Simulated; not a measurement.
Computed with an electronic-structure code, DFT PBE, scalar-relativistic, plane waves, PAW. The screen uses 420 eV, coarse Γ-centred meshes (up to 0.6 Å⁻¹ on the start cell), Gaussian smearing of 0.15 eV, tolerances of 0.08 eV/Å and 0.8 GPa and 16 steps at most, with the symmetry of each start kept. Magnetic atoms start with parallel moments. Energies are free energies per atom, good to about 0.1 eV/atom between metallic cells, end volumes are rough, and groups of ends are read at 0.1 Å.

Two trial cells of OsBr4, not yet relaxed:

A.

```xyz
5
Lattice="5.7151 0.0000 0.0000 0.0000 5.7151 0.0000 0.0000 0.0000 5.7151" Properties=species:S:1:pos:R:3 pbc="T T T"
Os    0.0000    0.0000    0.0000
Br    1.3932    4.3219    4.3219
Br    4.3219    1.3932    4.3219
Br    4.3219    4.3219    1.3932
Br    1.3932    1.3932    1.3932
```

B.

```xyz
5
Lattice="-3.4534 3.4534 3.4534 3.4534 -3.4534 3.4534 3.4534 3.4534 -3.4534" Properties=species:S:1:pos:R:3 pbc="T T T"
Os    0.0000    0.0000    0.0000
Br    1.7267    1.7267    1.7267
Br    1.7267    1.7267   -1.7267
Br    1.7267   -1.7267    1.7267
Br   -1.7267    1.7267    1.7267
```

Question: Which is lower as given, and which after relaxing?

Answer: As given, A is lower by 0.70 eV/atom. Relaxed, A is lower by 0.56 eV/atom, so the order holds. A goes from P-43m at 37.3 Å³/atom to P-43m at 47.9 Å³/atom and gains 0.05 eV/atom. B goes from Im-3m at 32.9 Å³/atom to Im-3m at 26.0 Å³/atom and gains 0.19 eV/atom. The closest pair in A goes from Os–Br at 2.41 Å to Os–Br at 2.34 Å. The closest pair in B goes from Os–Br at 2.99 Å to Os–Br at 2.76 Å. At the end: counting Br atoms around Os (those within 1.25 times the shortest such distance or 1.15 times the sum of covalent radii), A has Os 4 and B has Os 8. The lowest end among all the guesses of this search lies 0.21 eV/atom under the better of the two.

Weakly bound directions are ill-defined at this level, which has no dispersion term (P-43m), and this can change margins and order among such cells. These runs have no spin–orbit coupling, which can matter for Os. Other magnetic orders may lie lower.

Of two of the runs behind this (PBE cell relaxation; inputs of 5 atoms), the shorter needed 15 s of wall time and the longer 19 s, on one thread of Arm Neoverse V2. Launch command: `dft run input.yaml --threads 1 --pin off --max-ram 2560MiB --backend cpu --events-out ev --progress --plain --runs-dir out`. The hosts were shared, so the times are rough. The program was a development build.
